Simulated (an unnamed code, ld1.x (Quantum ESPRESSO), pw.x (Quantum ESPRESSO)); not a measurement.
**Equation-of-state test of one PAW potential (carbon)**

```json
{
 "Element": "C (Z = 6)",
 "Generator": "ld1.x (Quantum ESPRESSO) 7.5",
 "Type": "PAW",
 "Functional": "PBEsol",
 "Relativity": "scalar-relativistic",
 "Frozen core": "[He]",
 "Valence charge": "4",
 "Reference configuration": "2s1 2p3",
 "Partial waves": "2s (bound): rcut 1.25, rcutus 1.40 bohr; 2s channel at -0.4 Ry: rcut 1.25, rcutus 1.40 bohr; 2p (bound): rcut 1.80, rcutus 2.35 bohr; 2p channel at 3.35 Ry: rcut 1.80, rcutus 2.35 bohr; 3d channel at 0.1 Ry: rcut 1.80, rcutus 2.00 bohr; 3d channel at 0.65 Ry: rcut 1.80, rcutus 2.00 bohr",
 "Local potential": "all-electron potential smoothed inside 1.75 bohr (lloc = -1)",
 "Core correction": "Bessel-smoothed model core inside 1.10 bohr",
 "Augmentation charge": "BESSEL, radius 1.30 bohr"
}
```

Atomic tests: cutoffs needed: 12 Ry and 15 Ry (the cutoffs (Ry, on a coarse ladder) from which the occupation-weighted sum of valence levels, in a spherical-Bessel basis at the reference potential, stays within 10 and 1 mRy of its value at 400 Ry); ghost test: no extra level below or beside the all-electron valence levels (s, p, d, f tested) (spherical-Bessel basis up to 400 Ry, 20 bohr box); largest excitation error: +12 meV (all-electron minus pseudo) for 2s2 2p0, out of 7 test configurations.

Crystal test: fcc C in pw.x 7.5, no spin, 18³ k-points, Fermi–Dirac smearing 0.01 Ry, cutoffs 40/320 Ry. The reference is all-electron LAPW (unnamed code) with the same functional, mesh and smearing; V0 and B0 come from Birch–Murnaghan fits to the pressures at five volumes. Errors are pseudo minus all-electron; Δ is the rms difference of the E(V) curves that follow from these fits, minima aligned, over ±6 % about the mean V0. Mesh and smearing are coarse, so the numbers serve the comparison and aren't converged zero-temperature values; the lattice is a test structure that the element need not adopt.

All-electron: a0 = 3.037 Å (V0 = 7.00 Å³/atom), B0 = 172.8 GPa.

Q: How far does the potential miss the all-electron equation of state?

A: mean pressure error (GPa): -4.57; a0 (Å): 3.008; a0 error (%): -0.95; B0 error (%): +2.5; Δ (meV/atom): 7.6. The largest radius (2.35 bohr) exceeds half the bond length (2.04 bohr), so the spheres overlap, which is one possible source of error among others. This is a poor potential for the solid.

| V (Å³/atom) | P all-electron (GPa) | P pseudo (GPa) |
| --- | --- | --- |
| 6.796 | 5.38 | 0.13 |
| 6.975 | 0.61 | -4.27 |
| 7.154 | -3.62 | -8.17 |
| 7.333 | -7.38 | -11.61 |
| 7.512 | -10.73 | -14.67 |

Q: At the middle volume, how do free energy and pressure move when the wave cutoff is lowered (ecutrho held at 320 Ry)?

A:

| cutoff (Ry) | shift of F (meV/atom) | shift of P (GPa) |
| --- | --- | --- |
| 18 | +17.1 | -0.40 |
| 24 | +7.0 | -0.30 |
| 32 | +2.3 | -0.15 |

The run at the middle volume (195 k-points, 9 iterations) took about 7.3 s on one core of a shared host (Neoverse-V2, 96 threads, 742 GiB, load 54).
